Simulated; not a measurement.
This TiRu4 structure is the end of a relaxation. The cell was found from a proposed guess, not taken from experiment.

These are results of an electronic-structure code, DFT PBE, scalar-relativistic, plane waves, PAW, not measurements. Cutoff 420 eV, Γ-centred mesh, Gaussian smearing, no spin polarisation.

```
Ti Ru
1.0
     4.77156    0.00000    0.00000
     0.00000    4.34934    0.00000
    -2.44921    0.00000    6.84454
Ti Ru
2 8
Direct
  0.24895 0.75000 0.19902
  0.75105 0.25000 0.80098
  0.53660 0.25000 0.39914
  0.46340 0.75000 0.60086
  0.34524 0.25000 0.00553
  0.07021 0.75000 0.79305
  0.13762 0.25000 0.59604
  0.92979 0.25000 0.20695
  0.86238 0.75000 0.40396
  0.65476 0.75000 0.99447
```

The zero of energy is the elements' standard structures at the same level; no fitted shifts are applied.

(1) What space group does it have?

(2) How far does it lie from the elements in energy?

(3) Is it a metal?

Results:

(1) P2_1/m (No. 11), with Ti and Ru ordered on hcp sites. Conventional cell: a = 4.772 Å, b = 4.349 Å, c = 7.228 Å, β = 108.7°. Ti is surrounded by 12 Ru at 2.67–2.81 Å; Ru on its first site has 9 Ru at 2.67–2.76 Å and 3 Ti at 2.72–2.75 Å; Ru on its second site is surrounded by 8 Ru at 2.65–2.83 Å and 4 Ti at 2.71–2.81 Å; Ru on its third site is surrounded by 9 Ru at 2.66–2.83 Å and 3 Ti at 2.67–2.78 Å; 1 more site not described.

(2) −0.14 eV/atom. Whether it is stable depends on the other phases of the system, which aren't compared here.

(3) Yes, bands cross the Fermi level on the 8×8×6 mesh.

The last run used an 8×8×6 mesh (in the run's order of axes) for its 10-atom cell and Gaussian smearing of 0.10 eV. A later test with randomly moved atoms came back to the same energy, though modes that don't fit the test's cell weren't probed.

Wall time of the runs with 10 atoms in the input, where recorded: PBE single point, 68 s; PBE cell relaxation (2 runs), 56 s to 7.7 min each. They ran on one thread of Intel Xeon Platinum 8488C (Sapphire Rapids). Launch command: `dft run input.yaml --threads 1 --pin off --max-ram 2560MiB --backend cpu --events-out ev --progress --plain --runs-dir out`. Each time covers all that its run computed. The hosts were shared, and the program was a development build.
